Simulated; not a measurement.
# Polymorphs of RbGa₃Te₂

All numbers below come from DFT PBE, scalar-relativistic, plane waves, PAW. All cells share a 420 eV cutoff and Γ-centred k meshes spaced at most about 0.3 Å⁻¹ (about 0.25 or finer for metals, 2π included). No spin polarisation.

Formation energies are uncorrected and refer to the elements' standard structures at the same level.

All energies are static (0 K, no zero-point motion). The comparison covers the computed candidates alone. These runs have no spin–orbit coupling, which can matter for Te. The reference form of Te is held partly by dispersion forces, which this level lacks.

Invented guesses were relaxed alike, and ends that match in structure were merged. ΔE counts from the first row. Coordination counts Te atoms around Ga and Rb (those within 1.25 times the shortest such distance or 1.15 times the sum of covalent radii; the shortest distance is added where it is long for a bond; a slash parts the counts of unlike sites). The ends were matched against large subsets of the Crystallography Open Database and the Materials Project, so a missing match doesn't prove that a structure is unreported.

```tsv
#	reached from	type and space group	atoms	Å³/atom	coordination	ΔE (meV/atom)	gap on mesh (eV)	in databases
1	LaAl2Cu3 type (Cmmm)	Cmmm (No. 65)	6	30.6	Rb 8, Ga 4 from 3.1 Å/4 from 3.3 Å	0	0.00	no match
2	Mg2Ni3P type (R-3m)	R-3m (No. 166)	6	34.7	Rb 6, Ga 4 from 3.3 Å	49	0.00	no match
3	HoCo3B2 type (P6/mmm)	P6/mmm (No. 191)	6	31.4	Rb 6, Ga 4 from 3.1 Å	145	0.00	no match
4	random cell	P4/mmm (No. 123)	6	37.1	Rb 8, Ga 2/4 from 3.7 Å	203	0.00	no match
5	random cell	P6/mmm (No. 191)	6	30.5	Rb 12 from 4.6 Å, Ga 2 from 3.3 Å/6 from 3.3 Å	505	0.00	no match
```

The lowest: Space group Cmmm (No. 65), orthorhombic, a = 8.163 Å, b = 10.562 Å, c = 4.257 Å. Rb is surrounded by 2 Ga at 3.52 Å, 8 Te at 3.96 Å and 2 Rb at 4.26 Å; Ga on a site of symmetry m2m is surrounded by 2 Ga at 2.76 Å, 4 Te at 3.08 Å, 1 Ga at 3.51 Å and 1 Rb at 3.52 Å; around Ga on a site of symmetry mmm lie 4 Ga at 2.76 Å and 4 Te at 3.34 Å; around Te lie 4 Ga at 3.08 Å, 2 Ga at 3.34 Å and 4 Rb at 3.96 Å. Its energy over the elements is −0.30 eV/atom. Whether it is stable depends on the other phases of the system, which aren't compared here. An observed structure of this formula, if there is one, may be missing.

```yaml
crystal:
  lattice:
    - [4.08161, -5.28101, 0.00000]
    - [4.08161, 5.28101, 0.00000]
    - [0.00000, 0.00000, 4.25693]
  atoms:
    - { symbol: Rb, position: [0.00000, 0.00000, 0.00000] }
    - { symbol: Ga, position: [0.66627, 0.33373, 0.00000] }
    - { symbol: Ga, position: [0.33373, 0.66627, 0.00000] }
    - { symbol: Ga, position: [0.50000, 0.50000, 0.50000] }
    - { symbol: Te, position: [0.50000, 0.00000, 0.50000] }
    - { symbol: Te, position: [0.00000, 0.50000, 0.50000] }
```

The second: Space group R-3m (No. 166), trigonal, a = 5.352 Å, c = 25.198 Å. Around Rb lie 6 Te at 3.85 Å and 6 Ga at 4.47 Å; Ga has 4 Ga at 2.68 Å, 4 Te at 3.29 Å and 2 Rb at 4.47 Å; around Te lie 6 Ga at 3.29 Å, 1 Te at 3.82 Å and 3 Rb at 3.85 Å. Counting Te atoms around Ga and Rb, the first has Rb 8, Ga 4 from 3.1 Å/4 from 3.3 Å and the second has Rb 6, Ga 4 from 3.3 Å. Cells relaxed within their symmetry can be saddle points. Some types were kept out of the candidates beforehand, so the set may lack a known form.
